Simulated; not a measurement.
**Relaxing titanium (diamond)**

The calculation used DFT, revPBE, plane waves (420 eV) with PAW, scalar-relativistic. (PAW data from PBE, frozen cores regenerated.)

k-point mesh 10×10×10, Fermi-Dirac smearing 0.1 eV, no spin polarisation. Cell and atoms relax.

Starting structure:

```xyz
2
Lattice="0.0000 2.8780 2.8780 2.8780 0.0000 2.8780 2.8780 2.8780 0.0000" Properties=species:S:1:pos:R:3 pbc="T T T"
Ti    0.7195    0.7195    0.7195
Ti    5.0365    5.0365    5.0365
```

Problem. The pressure at the start is 0.5 GPa. By how much does the volume change?

Solution. From 23.84 to 24.26 Å³ per atom, 1.8 %. The final cell has a = 5.790 Å.

Problem. How much energy does the relaxation gain?

Solution. 0.7 meV per atom.

Path of the relaxation (the plane waves are chosen anew near the end, which can shift the energy a little):

```json
{"step": "0", "E − E(final) (meV/atom)": "0.65", "V (Å³/atom)": "23.839", "P (GPa)": "0.50", "max force (eV/Å)": "0.000"}
{"step": "1", "E − E(final) (meV/atom)": "0.25", "V (Å³/atom)": "24.006", "P (GPa)": "0.30", "max force (eV/Å)": "0.000"}
{"step": "2", "E − E(final) (meV/atom)": "0.04", "V (Å³/atom)": "24.258", "P (GPa)": "0.01", "max force (eV/Å)": "0.000"}
{"step": "3", "E − E(final) (meV/atom)": "0.00", "V (Å³/atom)": "24.258", "P (GPa)": "0.00", "max force (eV/Å)": "0.000"}
```

Timing: the revPBE relaxation behind this (2 atoms in its input) took 3.6 s on 2 threads of Arm Neoverse V2. The command was `dft run input.yaml --threads 2 --pin off --max-ram 5120MiB --backend cpu --events-out ev --progress --plain --runs-dir out`. The host was shared, so the time is rough. The program was a development build.
